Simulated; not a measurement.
# GaSe₃: competing structures

All numbers below come from DFT PBE, scalar-relativistic, plane waves, PAW. Settings: cutoff 420 eV, Γ-centred meshes spaced at most about 0.3 Å⁻¹, and about 0.25 Å⁻¹ or finer for metals (2π included), Gaussian smearing. No spin polarisation.

Formation energies are uncorrected and refer to the elements' standard structures at the same level.

Temperature and zero-point effects are left out. The comparison covers the computed candidates alone. For metals, differences of a few meV/atom aren't resolved. No dispersion correction is applied, so the spacing and binding between layers, chains or molecules are poorly described (I4/mcm at 23.0 Å³/atom), and this can change margins and order among such cells. In Im-3m, Fm-3m, Pm-3m at 21.2 Å³/atom, Pm-3m at 32.0 Å³/atom an odd number of electrons in the primitive cell allows no gap without spin; a larger cell or a magnetic state could open one. The reference form of Se is held partly by dispersion forces, which this level lacks.

Invented guesses were relaxed alike, and ends that match in structure were merged. ΔE counts from the first row. Coordination counts Se atoms around Ga (those within 1.25 times the shortest such distance or 1.15 times the sum of covalent radii, 1.27 where that leaves under three; a plus sign parts nearer from farther groups; the shortest distance is added where it exceeds 1.18 times the sum of covalent radii). The ends were matched against large subsets of the Crystallography Open Database and the Materials Project, so a missing match doesn't prove that a structure is unreported.

```csv
#,reached from,type and space group,atoms,Å³/atom,coordination,ΔE (meV/atom),gap on mesh (eV),in databases
1,random cell,Im-3m (No. 229),4,22.1,Ga 6,0,0.00,no match
2,AlPt3 type (I4/mcm),I4/mcm (No. 140),8,23.0,Ga 4,80,0.00,no match
3,SnRh3 type (P6_3/mmc),P6_3/mmc (No. 194),8,22.2,Ga 6,153,0.00,no match
4,"perovskite family, tilts a0a0c-",I4/mcm (No. 140),8,29.5,Ga 2+4,167,0.00,no match
5,Ni3Sn (D0_19) type (P6_3/mmc),P6_3/mmc (No. 194),8,26.3,Ga 12 from 3.2 Å,372,0.00,no match
6,random cell,"BiF3 (D0_3), Fm-3m (No. 225)",4,20.4,Ga 8+6 from 3.0 Å,405,0.00,no match
7,A15 type (Pm-3n),Pm-3n (No. 223),8,21.1,Ga 12 from 3.1 Å,487,0.00,no match
8,Mg3Hg type (Pm-3m),Pm-3m (No. 221),4,21.2,Ga 12 from 3.1 Å,487,0.00,no match
9,random cell,"ReO3, Pm-3m (No. 221)",4,32.0,Ga 6,534,0.00,no match
```

The lowest: Space group Im-3m (No. 229), cubic, a = 5.610 Å. Ga has 6 Se at 2.80 Å; around Se lie 2 Ga at 2.80 Å and 4 Se at 2.80 Å. Its energy over the elements is −0.07 eV/atom. A negative formation energy is needed for stability but isn't enough: competing phases decide. An observed structure of this formula, if there is one, may be missing.

```cif
data_structure
_symmetry_space_group_name_H-M 'P 1'
_symmetry_Int_Tables_number 1
_cell_length_a 4.8581
_cell_length_b 4.8581
_cell_length_c 4.8581
_cell_angle_alpha 109.471
_cell_angle_beta 109.471
_cell_angle_gamma 109.471
_cell_volume 88.27
loop_
_atom_site_label
_atom_site_type_symbol
_atom_site_fract_x
_atom_site_fract_y
_atom_site_fract_z
_atom_site_occupancy
Ga1 Ga 0.00000 0.00000 0.00000 1
Se1 Se 0.00000 0.50000 0.50000 1
Se2 Se 0.50000 0.00000 0.50000 1
Se3 Se 0.50000 0.50000 0.00000 1
```

The second: Space group I4/mcm (No. 140), tetragonal, a = 7.744 Å, c = 6.128 Å. Around Ga lie 4 Se at 2.46 Å, 2 Ga at 3.06 Å and 8 Se at 3.87 Å; around Se on a site of symmetry 422 lie 10 Se at 3.06–3.24 Å and 4 Ga at 3.87 Å; around Se on a site of symmetry m2m lie 2 Ga at 2.46 Å and 4 Se at 3.24 Å. Counting Se atoms around Ga, the first has Ga 6 and the second has Ga 4. Cells relaxed within their symmetry can be saddle points. Some candidate types were left out of the draw beforehand, so a known form may be missing.
